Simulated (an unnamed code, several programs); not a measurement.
An ordered 4-atom cell of LiTlSe2 on the zincblende lattice (R3m), relaxed with r2SCAN in the unnamed code (plane waves, PAW): space group R3m (No. 160), trigonal; a = 4.262 Å, c = 20.838 Å in the conventional setting, 27.31 Å³ an atom. Li is surrounded by 4 Se at 2.51–2.68 Å; Tl is surrounded by 4 Se at 2.54–2.76 Å; Se is surrounded by 3 Li at 2.51 Å and 1 Tl at 2.54 Å; Se is surrounded by 1 Li at 2.68 Å and 3 Tl at 2.76 Å. The cell was then scaled with its shape and fractional coordinates held, which makes it stiffer than a relaxed compression. Note: simulated data, non-magnetic, for a generated structure that need not be the stable one.

```tsv
V (Å³/atom)	E (meV/atom)
25.676	13.80
27.314	0.00
28.134	2.85
28.953	10.86
```

Question: Pass a cubic E = c₀ + c₁u + c₂u² + c₃u³, with u = V − 27.519 Å³, through these points.

Answer: c₀ = 0.17, c₁ = +1.758, c₂ = 4.406, c₃ = -0.3036 (meV and Å³).

Question: Where is the minimum, and what bulk modulus follows?

Answer: dE/du = 0 at u = -0.196, so V₀ = 27.32 Å³. B = V₀ d²E/dV² = 27.32 × (2c₂ + 6c₃u) = 27.32 × 9.169 = 251 meV/Å³, and 1 meV/Å³ is 0.16022 GPa: 40 GPa. A third-order Birch-Murnaghan fit to all five points gives 27.32 Å³ and 40 GPa.

Question: Predict the energy and the pressure at the withheld volume, 26.495 Å³.

Answer: With u = -1.024: E ≈ 3.32 meV and P = −dE/dV ≈ +1.32 GPa. The run gives 3.28 meV and, from its stress, +1.31 GPa.

Time and hardware: 5 of the runs behind this (r2SCAN single point; inputs of 4 atoms) took 12 to 15 s of wall time each (median 14 s), on 2 threads of Arm Neoverse V1. Launch command: `dft run input.yaml --threads 2 --pin off --max-ram 2764MiB --backend cpu --events-out ev --progress --plain --runs-dir out`. The hosts were shared with other jobs. The unnamed code was a development build.
